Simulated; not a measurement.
input.yaml

```yaml
crystal:
  lattice:
    - [14.0, 0.0, 0.0]
    - [0.0, 14.4, 0.0]
    - [0.0, 0.0, 14.8]
  atoms:
    - { symbol: V, position: [0.5, 0.5, 0.5], spin: 5.0 }
  symmetry: { detect: false, time_reversal: true }
hamiltonian:
  xc: pbesol
  pseudopotentials:
    kind: paw
    paw:
      V: "pseudopotentials/V.paw"
basis:
  ecutwfc: 420
  fft_grid_basis: typed
kpoints:
  mp_grid: { grid: [1, 1, 1], shift: [0, 0, 0] }
magnetization:
  spin_polarized: true
scf:
  occupations: { method: fermi_dirac, width: 0.01 }
```

and its output:

```
Warning: the record states the generating functional pbe (its physics header spells it `PBE`), which answers neither for hamiltonian.xc's functional nor for the pbesol family's — results may be inconsistent (PPs are generated against a specific XC)
Warning: where an SCF of this run starts from atoms to list the orders of its open shells, V (site 0, from 0) starts with 3.00 μB on its 3d shell, in the place of the 5.00 μB that the deck gives it: its open shells can hold no more by Hund's first rule. To start from spheres of the given moment, type scf.initial_density.shell_occupations: []
Engine: dft, aarch64-unknown-linux-gnu
Pseudopotentials: kind: paw
Pseudopotential: V, paw, valence charge 13, recommended cutoff 420 eV (normal) 
Functional definition: PBEsol
  exchange = pbesol_x
  correlation = pbesol_c
Crystal: 1 atoms, lattice volume = 2983.680 Å³
Basis set: ecut = 420 eV, 58327 PW (Γ)
Bands: 13, of which v1, the nominal top of the filled ones, is band 7 counted from 1 (6 counted from 0)
Symmetry: 1 space group operations
k-points: 1
Non-local potential: V, projectors of the file, l = 0: 3, l = 1: 2, l = 2: 3, l = 3: 1
PAW form: soft (Blöchl's): semilocal exchange-correlation on the pseudo side does not see the compensation charge
PAW frozen core: V, regenerated for the run's functional, and the local potential with it (the file was generated under x = pbe(κ = 0.804, μ = 0.2195149727645171), c = pbe(β = 0.06672455060314922))
PAW one-centre angular grid: V, 590 points (default); XC on 64 Gauss nodes
Initial density: superposition of atomic densities (neutral atoms: chi_scale 0, normalization atom)
Starting moments: Σ|m| = 5 μB on 1 of 1 site
Initial wavefunctions: pseudopotential atomic-orbital guess
Functional: x = pbesol(κ = 0.804, μ = 0.12345679012345678), c = pbesol(β = 0.046)
SCF iter   1: F=—  HF=-2878.050735 eV  |F-HF|=—  |Δ(HF+E_count)|=         —  Δρ=1.07e-2 (↑1.07e-2 ↓2.36e-3)  dr2=3.93e0  dr2_m=9.58e-1  M=4.927 μB ∫|m|=4.932 μB  β_m=0.30  ethr=3.10e-3  ⟨swp⟩=5.5  Hψ=155  notcnv=0
Mixer restart at iter 1: flushing history
spin=Collinear: Resta preconditioning applied to the charge; magnetization (m = ρ↑ − ρ↓) channel mixes plain (no charge-response kernel on spin).
SCF iter   2: F=—  HF=-2878.816581 eV  |F-HF|=—  |Δ(HF+E_count)|=   7.66e-1  Δρ=1.45e-3 (↑1.45e-3 ↓1.36e-3)  dr2=5.25e-2  dr2_m=2.30e-2  M=4.230 μB ∫|m|=4.234 μB  β_m=0.30  ethr=3.10e-3  ⟨swp⟩=3.5  Hψ=83  notcnv=0  defer=3
SCF iter   3: F=—  HF=-2878.776243 eV  |F-HF|=—  |Δ(HF+E_count)|=   4.03e-2  Δρ=2.19e-3 (↑2.19e-3 ↓1.21e-3)  dr2=1.41e-1  dr2_m=6.89e-2  M=4.612 μB ∫|m|=4.617 μB  β_m=0.25  ethr=4.04e-4  ⟨swp⟩=3.5  Hψ=61  notcnv=0  defer=3
SCF iter   4: F=—  HF=-2879.108875 eV  |F-HF|=—  |Δ(HF+E_count)|=         —  Δρ=1.59e-3 (↑1.59e-3 ↓9.04e-4)  dr2=2.78e-2  dr2_m=3.06e-2  M=4.986 μB ∫|m|=4.989 μB  β_m=0.65  ethr=4.04e-4  ⟨swp⟩=4.0  Hψ=68  notcnv=0  defer=3
Mixer restart at iter 4: flushing history
SCF iter   5: F=—  HF=-2879.266656 eV  |F-HF|=—  |Δ(HF+E_count)|=   1.58e-1  Δρ=2.23e-3 (↑2.23e-3 ↓2.90e-4)  dr2=3.19e-2  dr2_m=3.61e-2  M=5.000 μB ∫|m|=5.004 μB  β_m=0.82  ethr=2.13e-4  ⟨swp⟩=4.5  Hψ=73  notcnv=0  defer=1
SCF iter   6: F=—  HF=-2879.313401 eV  |F-HF|=—  |Δ(HF+E_count)|=   4.67e-2  Δρ=5.29e-4 (↑5.29e-4 ↓9.75e-5)  dr2=2.59e-3  dr2_m=2.27e-3  M=5.000 μB ∫|m|=5.004 μB  β_m=0.91  ethr=2.13e-4  ⟨swp⟩=3.5  Hψ=55  notcnv=0  defer=1
SCF iter   7: F=—  HF=-2879.321971 eV  |F-HF|=—  |Δ(HF+E_count)|=   8.57e-3  Δρ=5.25e-4 (↑5.25e-4 ↓7.92e-5)  dr2=1.01e-2  dr2_m=1.43e-3  M=5.000 μB ∫|m|=5.004 μB  β_m=0.91  ethr=2.00e-5  ⟨swp⟩=4.5  Hψ=91  notcnv=0  defer=2
SCF iter   8: F=—  HF=-2879.319492 eV  |F-HF|=—  |Δ(HF+E_count)|=   2.48e-3  Δρ=6.74e-5 (↑6.74e-5 ↓7.38e-6)  dr2=3.58e-5  dr2_m=3.75e-5  M=5.000 μB ∫|m|=5.004 μB  β_m=0.96  ethr=2.00e-5  ⟨swp⟩=4.0  Hψ=80  notcnv=0  defer=2
SCF iter   9: F=—  HF=-2879.319571 eV  |F-HF|=—  |Δ(HF+E_count)|=   7.94e-5  Δρ=8.66e-6 (↑8.66e-6 ↓8.96e-7)  dr2=8.84e-7  dr2_m=5.00e-7  M=5.000 μB ∫|m|=5.004 μB  β_m=0.86  ethr=2.76e-7  ⟨swp⟩=3.5  Hψ=58  notcnv=0  defer=2
SCF iter  10: F=—  HF=-2879.319573 eV  |F-HF|=—  |Δ(HF+E_count)|=   1.13e-6  Δρ=5.14e-6 (↑5.14e-6 ↓3.59e-7)  dr2=1.92e-7  dr2_m=1.78e-7  M=5.000 μB ∫|m|=5.004 μB  β_m=0.93  ethr=6.80e-9  ⟨swp⟩=3.5  Hψ=54  notcnv=0  defer=2
SCF iter  11: F=—  HF=-2879.319573 eV  |F-HF|=—  |Δ(HF+E_count)|=   6.44e-7  Δρ=1.77e-6 (↑1.77e-6 ↓2.28e-7)  dr2=3.25e-8  dr2_m=2.43e-8  M=5.000 μB ∫|m|=5.004 μB  β_m=0.97  ethr=1.48e-9  ⟨swp⟩=2.5  Hψ=45  notcnv=0  defer=2
SCF iter  12: F=—  HF=-2879.319573 eV  |F-HF|=—  |Δ(HF+E_count)|=   1.39e-7  Δρ=3.76e-6 (↑3.76e-6 ↓4.82e-8)  dr2=9.50e-8  dr2_m=9.75e-8  M=5.000 μB ∫|m|=5.004 μB  β_m=0.98  ethr=2.50e-10  ⟨swp⟩=2.0  Hψ=47  notcnv=0  defer=2  recentre
SCF iter  13: F=—  HF=-2879.319573 eV  |F-HF|=—  |Δ(HF+E_count)|=   2.58e-7  Δρ=4.21e-7 (↑4.21e-7 ↓6.94e-8)  dr2=3.21e-9  dr2_m=1.35e-9  M=5.000 μB ∫|m|=5.004 μB  β_m=0.92  ethr=2.50e-10  ⟨swp⟩=2.0  Hψ=47  notcnv=0  defer=2
SCF iter  14: F=-2879.319573 eV  HF=-2879.319573 eV  |F-HF|=7.46e-9  |Δ(HF+E_count)|=   1.95e-9  Δρ=1.46e-6 (↑1.46e-6 ↓2.64e-8)  dr2=2.58e-8  dr2_m=1.45e-8  M=5.000 μB ∫|m|=5.004 μB  ethr=2.47e-11  ⟨swp⟩=1.0  Hψ=79  notcnv=0
SCF 1 converged in 14 iterations: F = -2879.319573 eV  dr2 = 2.58e-8
iteration 14: the least curvature of the free energy that was read at this close is 0.000 (0.053 in the run's own bands): near zero (its residual is 0.004), and the free energy falls along no way that was tried (none was if the reading's last walks met no value under 0.05)
smearing (spin ↑): bands 8 to 9 share 1.000 electrons (bands counted from 0; each is filled to between 0.4999 and 0.5001 of a full level; at each k-point the levels lie within 7.6e-6 eV, against a smearing width of 0.0100 eV). The entropy term TS of this state is 0.0139 eV
SCF converged after 14 iterations
Magnetization: 5.0000 μB (9.0000 up, 4.0000 down)
Absolute magnetization: 5.0040 μB (∫|ρ↑−ρ↓|)
Spin contamination: 0.0000 ħ² per cell (⟨S²⟩ above its minimum at these occupations)
Per-site moments (μB) at R_I (Å): [(4.999810474269986, 5.775)]
Free energy (F): -2879.319573 eV
Harris-Foulkes:  -2879.319573 eV  (|F-HF|=7.46e-9)
Internal energy: -2879.305710 eV  (E = F + TS)
E sigma→0 (E₀):  -2879.312642 eV
Entropy (-TS):   -0.013863 eV (-13.863 meV/atom)
Fermi energy:    -2.830040 eV
--- Per-component energies (eV) ---
  E_band       = -382.608482
  E_kinetic    = 333.676643
  E_local      = -3130.855684  (includes V_loc(G=0)·N_el)
  E_nonlocal   = -30.511838
  E_hartree    = 1405.858837
  E_xc         = -123.121720
  E_vxc        = -156.394570  (∫ρ·V_xc dr)
  E_paw        = -1094.882580  (= ΣΔE_a)
  E_vpaw       = -210.241786  (= ΣTr[D̂ρ^β])
  E_aug_tail   = 0.000271  (compensation charges beyond the density's cutoff)
  E_ewald      = -239.619320
  E_core_change = 0.149679  (= ΣΔE_core)
  E_smearing   = -0.013863  (= −TS)
  E_closure    = -0.000000  (closes the sum)
  Σ components = -2879.319573   (vs F -2879.319573, Δ=0.00e0)
--- Band table (eV) ---
  k-point 0 ↑: bands = ["-66.8369", "-40.9153", "-40.9153", "-40.9153", "-4.2240", "-3.0762", "-3.0761", "-3.0761", "-2.8300", "-2.8300", "-1.1316", "-1.1304", "-1.1288"]
  k-point 0 ↓: bands = ["-63.6323", "-37.7037", "-37.7037", "-37.7035", "-1.4036", "-0.0099", "-0.0076", "0.1834", "0.3226", "0.3281", "0.3282", "0.7229", "0.7565"]
```

The run behind this needed 1.8 min (wall time) on 2 threads (processor not recorded). The program was a development build.
